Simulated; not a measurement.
## CsBr (rocksalt): G0W0 against its settings

CsBr built on the rocksalt prototype, relaxed with r2SCAN; one-shot G0W0 without spin-orbit coupling. No spin polarisation. The prototype was imposed, so other structures may be more stable.

```cif
data_structure
_symmetry_space_group_name_H-M 'Fm-3m'
_symmetry_Int_Tables_number 225
_cell_length_a 7.3139
_cell_length_b 7.3139
_cell_length_c 7.3139
_cell_angle_alpha 90.000
_cell_angle_beta 90.000
_cell_angle_gamma 90.000
_cell_volume 391.25
loop_
_atom_site_label
_atom_site_type_symbol
_atom_site_symmetry_multiplicity
_atom_site_Wyckoff_symbol
_atom_site_fract_x
_atom_site_fract_y
_atom_site_fract_z
_atom_site_occupancy
Cs1 Cs 4 a 0.00000 0.00000 0.00000 1
Br1 Br 4 b 0.50000 0.00000 0.00000 1
```

Gaps are read over the mesh points alone. G0W0 values are finite-basis, finite-mesh values.
```json
{"start": "PBE", "potentials": "PAW", "frequency model": "contour deformation", "mesh": "4×4×4", "empty bands": "222", "screening cutoff (eV)": "100", "Kohn-Sham gap (eV)": "4.35", "G0W0 gap (eV)": "6.62"}
{"start": "PBE", "potentials": "PAW", "frequency model": "contour deformation", "mesh": "4×4×4", "empty bands": "536", "screening cutoff (eV)": "180", "Kohn-Sham gap (eV)": "4.35", "G0W0 gap (eV)": "6.79"}
{"start": "PBE", "potentials": "PAW", "frequency model": "contour deformation", "mesh": "4×4×4", "empty bands": "1040", "screening cutoff (eV)": "260", "Kohn-Sham gap (eV)": "4.35", "G0W0 gap (eV)": "6.84"}
{"start": "HSE06", "potentials": "PAW", "frequency model": "contour deformation", "mesh": "4×4×4", "empty bands": "536", "screening cutoff (eV)": "180", "Kohn-Sham gap (eV)": "5.47", "G0W0 gap (eV)": "7.31"}
{"start": "r2SCAN", "potentials": "PAW", "frequency model": "contour deformation", "mesh": "4×4×4", "empty bands": "536", "screening cutoff (eV)": "180", "Kohn-Sham gap (eV)": "4.91", "G0W0 gap (eV)": "7.05"}
{"start": "PBE0", "potentials": "PAW", "frequency model": "contour deformation", "mesh": "4×4×4", "empty bands": "536", "screening cutoff (eV)": "180", "Kohn-Sham gap (eV)": "6.19", "G0W0 gap (eV)": "7.54"}
{"start": "PBE", "potentials": "PAW", "frequency model": "Godby-Needs pole", "mesh": "4×4×4", "empty bands": "536", "screening cutoff (eV)": "180", "Kohn-Sham gap (eV)": "4.35", "G0W0 gap (eV)": "6.76"}
{"start": "PBE", "potentials": "PAW", "frequency model": "contour deformation", "mesh": "6×6×6", "empty bands": "158", "screening cutoff (eV)": "80", "Kohn-Sham gap (eV)": "4.35", "G0W0 gap (eV)": "6.54"}
{"start": "PBE", "potentials": "norm-conserving", "frequency model": "contour deformation", "mesh": "4×4×4", "empty bands": "536", "screening cutoff (eV)": "180", "Kohn-Sham gap (eV)": "4.35", "G0W0 gap (eV)": "6.73"}
```

Over the mesh points the PBE gap of 4.35 eV becomes a quasiparticle gap of 6.84 eV (direct at Γ), a change of +2.49 eV. Renormalisation factors Z lie between 0.79 and 0.86.

Raising bands and cutoff together moves the gap by +0.17 eV (100 to 180 eV), then +0.05 eV (180 to 260 eV); the last step is still large, so the basis limit isn't reached. Starting from HSE06 (5.47 eV against PBE's 4.35 eV) gives 7.31 eV, +0.52 eV from G0W0@PBE at the same screening cutoff. Starting from r2SCAN (4.91 eV against PBE's 4.35 eV) gives 7.05 eV, +0.26 eV from G0W0@PBE at the same screening cutoff. Starting from PBE0 (6.19 eV against PBE's 4.35 eV) gives 7.54 eV, +0.75 eV from G0W0@PBE at the same screening cutoff. The Godby-Needs plasmon pole differs from contour deformation by -0.03 eV. Norm-conserving potentials (wave cutoff 680 eV against 420 eV) shift the quasiparticle gap by -0.06 eV and the PBE gap by 0.00 eV. r2SCAN runs take a wave cutoff of 500 eV.

Timing: 9 timed runs behind this (inputs of 2 atoms) took 4.1 to 86 s of wall time each (median 20 s), on one NVIDIA H100 GPU, with 2 threads of AMD EPYC 7R13 (Zen 3). The hosts were shared with other jobs. The program was a development build.
